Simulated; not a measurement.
Property card for Si$_{4}$W

Level of theory: DFT PBE, scalar-relativistic, plane waves, PAW.

Cutoff 420 eV; k points 6×6×6 on the computed 10-atom cell (Γ-centred); Gaussian smearing, width 0.10 eV; no spin polarisation.

The structure is relaxed at this level of theory with its symmetry kept, and needn't be the ground state of this composition.

```
CELL_PARAMETERS angstrom
3.15218 -3.78309 0.00000
3.15218 3.78309 0.00000
0.00000 0.00000 6.23782
ATOMIC_POSITIONS crystal
Si 0.50393 0.76126 0.14056
Si 0.49607 0.23874 0.14056
Si 0.23874 0.49607 0.85944
Si 0.76126 0.50393 0.85944
Si 0.00393 0.26126 0.35944
Si 0.73874 0.99607 0.64056
Si 0.99607 0.73874 0.35944
Si 0.26126 0.00393 0.64056
W 0.00000 0.00000 0.00000
W 0.50000 0.50000 0.50000
```

**Question.** Formation energy from the elements' standard states (uncorrected)?

**Answer.** +0.072 eV/atom.

**Question.** Kohn–Sham band gap?

**Answer.** none (metal).

**Question.** Density of states at the Fermi level?

**Answer.** 2.8 states/eV per cell.

**Question.** Orbital (Löwdin) character within 0.5 eV of the Fermi level?

**Answer.** W 5d 40 %, Si 3p 40 %, Si 3s 12 %, unprojected 6 %.

**Question.** Bulk modulus?

**Answer.** 138 GPa.

**Question.** Its pressure derivative?

**Answer.** 4.7.

**Question.** Bader charge by site (e)?

**Answer.** Si (8 in the cell) -0.07, W (2 in the cell) 0.28.

Spin-orbit coupling is left out, which matters for the bands of heavy elements.

The cell was found from a proposed guess, not taken from experiment. Löwdin shares on free-atom orbitals overweight diffuse shells.

Wall time of the runs with 10 atoms in the input, where recorded: PBE cell relaxation (2 runs), 59 to 97 s each; PBE single point, 3.2 min. They ran on one thread of Arm Neoverse V2. Launch command: `dft run input.yaml --threads 1 --pin off --max-ram 2560MiB --backend cpu --events-out ev --progress --plain --runs-dir out`. This isn't a like-for-like benchmark. The hosts were shared, so the times are rough. The program was a development build.
